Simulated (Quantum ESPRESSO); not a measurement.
Runs of Quantum ESPRESSO 7.5 on CuO. The structure is hexagonal, space group P-6m2 (No. 187). Conventional cell: a = 2.836 Å, b = 2.836 Å, c = 2.768 Å, α = 90.00°, β = 90.00°, γ = 120.00°. Cu (site symmetry -6m2) is surrounded by 6 O at 2.14 Å. O (site symmetry -6m2) has 6 Cu at 2.14 Å as nearest neighbours. Measurements of this composition are mostly on another form, of space group No. 15.

| level | U | mixing beta | gap on the mesh (eV) | pressure (GPa) |
| --- | --- | --- | --- | --- |
| LDA+U | Cu d U = 6 eV | 0.3 | none | -11.2 |
| LDA+U | Cu d U = 4 eV | 0.3 | none | -13.2 |
| LDA+U | Cu d U = 3 eV | 0.3 | none | -14.1 |
| LDA | - | 0.5 | none | (b) |
| LDA+U | Cu d U = 5 eV | 0.3 | none | (a) |
| LDA+U | Cu d U = 8 eV | 0.3 | none | -8.9 |
| LDA+U | Cu d U = 1 eV | 0.3 | none | -15.8 |
| LDA+U | Cu d U = 2 eV | 0.3 | none | -15.0 |

Alike in all rows: task projected density of states; potentials or basis SSSP 1.3 efficiency PBE; no spin polarisation; cell as given; k mesh 11 × 11 × 10; cutoff (eV) 748; smearing fermi-dirac 0.05 eV.

**Question.** Fill in the values left out.

**Answer.** (a) -12.2; (b) -16.5.

Caveats: the potentials were made for another functional, which shifts forces and pressure; an odd number of electrons without spin polarisation forces a metal; a magnetic or distorted state may lie lower; the run has no spin polarisation; U without spin polarisation on a metal has little footing (some runs); semilocal functionals often make such compounds metallic where correlation or magnetic order opens a gap, which also shifts bond lengths (some runs).

A gap of «none» marks a metal or a gap under the smearing width.

Runs at the PBE level aren't shown here.

Time and hardware: 8 timed runs behind this (inputs of 2 atoms) took 49 to 65 s of wall time each (median 63 s), on one thread of Intel Xeon Platinum 8259CL (Skylake/Cascade Lake). The hosts were shared with other jobs, which can slow a run.
